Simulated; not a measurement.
Phonon-limited resistivity of ScB$_{2}$, calculated with an electronic-structure code

Space group P6/mmm (No. 191), 3 atoms in the cell of the first input below: a = 3.144 Å, b = 3.144 Å, c = 3.520 Å, α = 90.00°, β = 90.00°, γ = 120.00°.

The cell was built from a prototype of a structure type listed for this compound, relaxed without spin–orbit coupling to zero pressure (pressure 0.0 GPa with this functional, without spin–orbit coupling). Functional: PBE.

Input:

```yaml
crystal:
  lattice:
    - [3.1437167449, 0.0, 0.0]
    - [-1.5718583725, 2.7225385634, 0.0]
    - [0.0, 0.0, 3.520283816]
  atoms:
    - { symbol: Sc, position: [0.0, 0.0, 0.0] }
    - { symbol: B, position: [0.3333333333, 0.6666666667, 0.5] }
    - { symbol: B, position: [0.6666666667, 0.3333333333, 0.5] }
basis:
  ecutwfc: 420
  ecutrho_ratio: 4
kpoints:
  mp_grid: { grid: [12, 12, 10] }
hamiltonian:
  xc: pbe
scf:
  occupations: { method: methfessel_paxton, width: 0.2 }
output: {}
phonons:
  supercell: [2, 2, 2]
  qpath:
    path:
      - [[0.0, 0.0, 0.0], [0.5, 0.0, 0.0], [0.33333333, 0.33333333, 0.0], [0.0, 0.0, 0.0], [0.0, 0.0, 0.5], [0.5, 0.0, 0.5], [0.33333333, 0.33333333, 0.5], [0.0, 0.0, 0.5]]
      - [[0.5, 0.0, 0.5], [0.5, 0.0, 0.0]]
      - [[0.33333333, 0.33333333, 0.5], [0.33333333, 0.33333333, 0.0]]
    npoints: 6
  electrical_resistivity: { mesh: [24, 24, 20], temperatures: [50, 100, 200, 300, 500] }
  superconductivity: { mesh: [24, 24, 20], eliashberg_equations: false }
```

```bash
dft run input.yaml --threads 8 --pin off --max-ram 15360MiB --backend cpu --events-out ev --progress --plain --runs-dir out
```

Time: 87 s on 8 threads of Arm Neoverse V1 (shared host), peak memory 2.3 GiB.

λ_tr,xx from the finest mesh down: 0.338, 0.385, 0.361. The next coarser mesh moves the resistivity at 300 K by 1 % along the axis that moves most.

The run gives λ_tr,xx = 0.338 and a Drude plasma energy ħω_p,xx = 5.66 eV.

**Question.** Estimate the resistivity along x at 300 K from the high-temperature formula.

**Answer.** ħ/τ = 2π λ_tr k_B T = 0.0549 eV and ρ = 1/(ε0 ω_p² τ) = 12.74 μΩ cm. The Boltzmann solution gives 7.85 μΩ cm, so the estimate is 62 % high; λ_tr itself still moves by 14 % between the two finest meshes.

```tsv
T (K)	ρ_xx (μΩ cm)	ρ_zz (μΩ cm)	formula, xx	R_H, field along x (10⁻¹¹ m³/C)	R_H, field along z (10⁻¹¹ m³/C)
50	0.01	0.01	2.12	–	–
100	0.35	0.36	4.25	–	–
200	3.31	3.50	8.49	6.3	-2.36*
300	7.85	8.82	12.74	7.47	-1.95*
500	17.33	20.06	21.24	7.63	-1.14*
```

A star marks Hall coefficients that aren't converged: the next coarser mesh moves them by over a fifth (field along z at 300 K: -1.95 against -1.40). The sign of R_H depends on the direction of the field, so it shows no single kind of carrier. A dash marks a Hall coefficient that the run withholds. At 300 K the next coarser mesh moves R_H by up to 28 %.

At 50 K the solution is 0.0047 times the linear formula, and at 500 K 0.82 times. The formula is meant for temperatures above the phonon energies and for bands that vary little within k_B T.

Caveats: small supercell, couplings not converged in it.

The resistivity climbs much faster than linearly at low temperature and approaches the linear formula only towards 500 K. This is the expected freezing-out of phonons: light boron atoms in a stiff covalent network give high-energy modes that are barely populated at 50 or 100 K, while the remaining long-wavelength acoustic phonons scatter mostly through small angles and relax the current poorly. The formula treats every mode as classical, so its overestimate at 300 K doesn't point to weaker coupling.

Despite the layered structure, transport is only mildly anisotropic, with 7.85 μΩ cm in the plane against 8.82 μΩ cm along the axis at 300 K. This suggests that Sc d states hybridised with boron π states carry current between the layers. Scandium also supplies one more valence electron than magnesium does in MgB₂, which largely fills the boron σ bands and probably helps keep λ_tr moderate. The very small values at 50 K describe an ideal crystal; in a real sample, defect scattering would probably dominate there.
